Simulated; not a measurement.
Input

```yaml
crystal:
  lattice:
    - [2.6313256057, 0.0, 0.0]
    - [0.0, 2.6313256057, 0.0]
    - [0.0, 0.0, 2.6313256057]
  atoms:
    - { symbol: Ti, position: [0.0, 0.0, 0.0] }
hamiltonian:
  xc: r2scan
  pseudopotentials:
    kind: paw
    paw:
      Ti: "pseudopotentials/Ti.paw"
basis:
  ecutwfc: 500
  fft_grid_basis: typed
kpoints:
  mp_grid: { grid: [20, 20, 20], shift: [0, 0, 0] }
magnetization:
  spin_polarized: false
scf:
  occupations: { method: fermi_dirac, width: 0.1 }
```

Terminal output

```
Engine: dft, x86_64-unknown-linux-gnu
Pseudopotentials: kind: paw
Pseudopotential: Ti, paw, valence charge 12, recommended cutoff 500 eV (meta_gga) 
Functional definition: r2SCAN
  parameter k0 = 0.174
  parameter k1 = 0.065
  parameter a1 = 4.9479
  exchange = r2scan_x(k0 = k0, k1 = k1, a1 = a1)
  correlation = r2scan_c
Crystal: 1 atoms, lattice volume = 18.219 Å³
Basis set: ecut = 500 eV, 461 PW (Γ), exchange–correlation on 80×80×80 points (64 copies of the dense FFT grid, shifted against one another)
Bands: 10, of which v1, the nominal top of the filled ones, is band 6 counted from 1 (5 counted from 0)
Symmetry: 48 space group operations
Space group: Pm-3m (ITA 221), of the structure as read, at distance tolerance 2.6e-5 Å
k-points: 286 of 8000
Non-local potential: Ti, projectors of the file, l = 0: 3, l = 1: 2, l = 2: 3, l = 3: 1
PAW form: soft (Blöchl's): semilocal exchange-correlation on the pseudo side does not see the compensation charge
PAW frozen core: Ti, regenerated for the run's functional (the file was generated under x = pbe(κ = 0.804, μ = 0.2195149727645171), c = pbe(β = 0.06672455060314922))
PAW one-centre angular grid: Ti, 590 points (default); XC on 160 Gauss nodes
Initial density: superposition of atomic densities (neutral atoms: chi_scale 0, normalization atom), corrected by the library's trained network
Initial wavefunctions: pseudopotential atomic-orbital guess
Functional: x = r2scan, c = r2scan; τ floored in thin density (d = 2e-4 eV/Å³)
SCF iter   1: F=—  HF=-2503.443390 eV  |F-HF|=—  |Δ(HF+E_count)|=         —  Δρ=9.62e-3  dr2=6.96e-3  dr2_τ=1.37e-2  ethr=1.77e-3  ⟨swp⟩=4.8  Hψ=16684  notcnv=0
SCF iter   2: F=—  HF=-2503.485020 eV  |F-HF|=—  |Δ(HF+E_count)|=   4.16e-2  Δρ=5.10e-3  dr2=1.12e-3  dr2_τ=2.35e-4  ethr=5.80e-5  ⟨swp⟩=2.6  Hψ=7823  notcnv=0
SCF iter   3: F=—  HF=-2503.486522 eV  |F-HF|=—  |Δ(HF+E_count)|=   1.50e-3  Δρ=2.27e-3  dr2=2.34e-4  dr2_τ=4.05e-5  ethr=9.31e-6  ⟨swp⟩=2.1  Hψ=3312  notcnv=0
SCF iter   4: F=—  HF=-2503.486905 eV  |F-HF|=—  |Δ(HF+E_count)|=   3.83e-4  Δρ=1.59e-4  dr2=1.86e-6  dr2_τ=1.57e-7  ethr=1.95e-6  ⟨swp⟩=2.2  Hψ=4401  notcnv=0
SCF iter   5: F=—  HF=-2503.486909 eV  |F-HF|=—  |Δ(HF+E_count)|=   3.72e-6  Δρ=3.19e-5  dr2=7.77e-8  dr2_τ=1.18e-8  ethr=1.55e-8  ⟨swp⟩=2.1  Hψ=4638  notcnv=0
SCF iter   6: F=-2503.486909 eV  HF=-2503.486909 eV  |F-HF|=7.52e-10  |Δ(HF+E_count)|=   1.35e-7  Δρ=2.46e-6  dr2=6.26e-10  dr2_τ=6.96e-11  ethr=6.47e-10  ⟨swp⟩=1.0  Hψ=8431  notcnv=0
SCF 1 converged in 6 iterations: F = -2503.486909 eV  dr2 = 6.26e-10
SCF converged after 6 iterations
Free energy (F): -2503.486909 eV
Harris-Foulkes:  -2503.486909 eV  (|F-HF|=7.52e-10)
Internal energy: -2503.423384 eV  (E = F + TS)
E sigma→0 (E₀):  -2503.455146 eV
Entropy (-TS):   -0.063525 eV (-63.525 meV/atom)
Fermi energy:    12.479353 eV
--- Per-component energies (eV) ---
  E_band       = -177.587999
  E_kinetic    = 274.292954
  E_local      = -881.383774  (includes V_loc(G=0)·N_el)
  E_nonlocal   = 9.824921
  E_hartree    = 362.694844
  E_xc         = -92.467906
  E_vxc        = -132.462305  (∫ρ·V_xc dr)
  E_paw        = -1058.201135  (= ΣΔE_a)
  E_vpaw       = -182.557801  (= ΣTr[D̂ρ^β])
  E_aug_tail   = 0.000081  (compensation charges beyond the density's cutoff)
  E_vtau       = 9.307893  (kinetic-family band-sum trace: ∫τ·v_τ [+ j·A + Jᵃ·Aᵃ] dr)
  E_ewald      = -1117.929912
  E_core_change = -0.253457  (= ΣΔE_core)
  E_smearing   = -0.063525  (= −TS)
  E_closure    = 0.000000  (closes the sum)
  Σ components = -2503.486909   (vs F -2503.486909, Δ=0.00e0)
```

Command:

```sh
dft run input.yaml --threads 1 --pin off --max-ram 3584MiB --backend cpu --events-out ev --progress --plain --runs-dir out
```

On 1 thread of Intel(R) Xeon(R) Platinum 8259CL CPU @ 2.50GHz (Skylake/Cascade Lake) (shared host) this took about 8.8 s of wall time and 8.8 s of CPU time.
